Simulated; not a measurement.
A generator proposed this cell of KHfO2.

```
CELL_PARAMETERS angstrom
2.99404 0.00000 0.00000
0.00000 2.99404 0.00000
0.00000 0.00000 8.13846
ATOMIC_POSITIONS crystal
K 0.00000 0.00000 0.00000
Hf 0.00000 0.00000 0.50000
O 0.50000 0.50000 0.24591
O 0.50000 0.50000 0.75409
```

The calculation used an electronic-structure code, DFT PBE, scalar-relativistic, plane waves, PAW. Cutoff 420 eV; k points 6×6×2 on the computed 4-atom cell (Γ-centred); Gaussian smearing, width 0.10 eV; no spin polarisation.

Formation energies are uncorrected and refer to the elements' standard structures at the same level (O₂ as a molecule).

Question: Estimate its pressure, forces and energy as it stands.

Answer: The pressure is -16.6 GPa (the mean over three directions, positive in compression), the largest force is 3.32 eV/Å, and the energy is −0.48 eV/atom against the elements. The shortest distance is 2.91 Å.

Question: How much does it gain on relaxing, and where does it end?

Answer: Relaxing gains about 1.5 eV/atom (the start's value is from the coarse mesh, so the gain is rough) in 16 ionic steps and ends at −1.99 eV/atom on the finer mesh. The symmetry stays P4/mmm (No. 123). The volume per atom shrinks by 29.0 %, from 18.2 to 13.0 Å³. The shortest distance goes from 2.91 Å (K–O) to 2.36 Å (Hf–O). The ratio c/a of the conventional cell changes by a factor of 0.84. Conventional cell: a = 2.833 Å, c = 6.458 Å. K has 8 O at 2.82 Å, 4 K at 2.83 Å and 2 Hf at 3.23 Å; Hf is surrounded by 8 O at 2.36 Å, 4 Hf at 2.83 Å and 2 K at 3.23 Å; around O lie 4 Hf at 2.36 Å, 1 O at 2.48 Å, 4 K at 2.82 Å and 4 O at 2.83 Å.

The last run used a 16×16×8 mesh (in the run's order of axes) for its 4-atom cell and Gaussian smearing of 0.10 eV. These runs have no spin–orbit coupling, which can matter for Hf. An odd number of electrons in the primitive cell allows no gap without spin; a larger cell or a magnetic state could open one. The relaxation can't lower the symmetry of the start. A structure relaxed within its symmetry needn't be a true minimum. Another cell of KHfO2 relaxed alike, in Pmmm, lies 0.37 eV/atom lower, so this cell isn't the stable form at this level.

Wall time of the runs with 4 atoms in the input, where recorded: PBE single point, 3.1 s; PBE cell relaxation (4 runs), 6.8 s to 2.4 min each. They ran on one thread of Intel Xeon Platinum 8259CL (Skylake/Cascade Lake). Launch command: `dft run input.yaml --threads 1 --pin off --max-ram 2560MiB --backend cpu --events-out ev --progress --plain --runs-dir out`. Each time covers all that its run computed. The hosts were shared, and the program was a development build.
